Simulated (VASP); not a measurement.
**KH in VASP: one cell, several levels of theory**

An exercise on one series of results from a longer session: the logs are not shown, and one member is left open.

The runs shown are made with VASP 6.6.1. PAW datasets, plane waves. The values are computed, spin-unpolarised, and not measurements.

### The structure to begin with

The cell comes from an earlier relaxation with r2SCAN in another program.

The symmetry is Fm-3m (No. 225, cubic); conventional cell a = 5.658 Å, 22.64 Å³ an atom. Near K stand 6 H at 2.83 Å; near H stand 6 K at 2.83 Å.

Structure file:

```cif
data_structure
_symmetry_space_group_name_H-M 'Fm-3m'
_symmetry_Int_Tables_number 225
_cell_length_a 5.6582
_cell_length_b 5.6582
_cell_length_c 5.6582
_cell_angle_alpha 90.000
_cell_angle_beta 90.000
_cell_angle_gamma 90.000
_cell_volume 181.15
loop_
_atom_site_label
_atom_site_type_symbol
_atom_site_symmetry_multiplicity
_atom_site_Wyckoff_symbol
_atom_site_fract_x
_atom_site_fract_y
_atom_site_fract_z
_atom_site_occupancy
K1 K 4 a 0.00000 0.00000 0.00000 1
H1 H 4 b 0.50000 0.00000 0.00000 1
```

Set-up of the first run:

INCAR

```
ENCUT = 520.000000
SIGMA = 0.020000
EDIFF = 1.00e-07
GGA = PE
PREC = Accurate
IBRION = -1
ISIF = 2
ISMEAR = -1
NBANDS = 12
NELM = 120
NSW = 0
LASPH = .TRUE.
LCHARG = .FALSE.
LWAVE = .FALSE.
LREAL = .FALSE.
```

KPOINTS

```
KPOINTS created by Atomic Simulation Environment
0
Gamma
8 8 8
0 0 0
```

KPOINTS_OPT

```
special points
6
Reciprocal
0.0000000000 0.0000000000 0.0000000000 1
0.5000000000 0.0000000000 0.5000000000 1
0.5000000000 0.2500000000 0.7500000000 1
0.3750000000 0.3750000000 0.7500000000 1
0.5000000000 0.5000000000 0.5000000000 1
0.6250000000 0.2500000000 0.6250000000 1
```

POSCAR

```
K  H
 1.0000000000000000
     0.0000000000000000    2.8291145075731059    2.8291145075731059
     2.8291145075731059   -0.0000000000000000    2.8291145075731059
     2.8291145075731059    2.8291145075731059    0.0000000000000000
 K   H
   1   1
Cartesian
  0.0000000000000000  0.0000000000000000  0.0000000000000000
  2.8291145075731059  2.8291145075731059  2.8291145075731059
```

The run uses the recommended PBE PAW datasets (10 valence electrons a neutral cell).

Run with:

```
mpirun -np 1 vasp_std
```

Steps of the session up to this table: PBE at this geometry; r2SCAN at this geometry; LDA; PBEsol; Dielectric tensor and Born charges, PBE.

One table of the session follows, with a row left open; its other results are not shown here.

| level | gap (eV) | pressure (GPa) |
| --- | --- | --- |
| PBE | ? | ? |
| r2SCAN | 3.89 | -0.04 |
| LDA | 3.06 | -1.45 |
| PBEsol | 3.25 | -0.41 |

Estimate the missing values for PBE.

As computed: gap (eV): 3.44; pressure (GPa): 0.28. In the column «gap (eV)» it lies between PBEsol (3.25) and r2SCAN (3.89).

In words: The gap runs from 3.06 eV (LDA) to 3.89 eV (r2SCAN). A mean ε∞ of 2.7 means a refractive index near 1.65 below the gap.

Time and hardware: 5 timed runs behind this (inputs of 2 atoms) needed 21 s to 10 min of wall time each (median 25 s), on one MPI rank of Intel Xeon Platinum 8488C. For example: LDA single point, 21 s; PBEsol single point, 22 s; PBE single point, 25 s; r2SCAN single point, 69 s. Each time covers all that its run computed. The hosts were shared with other jobs.
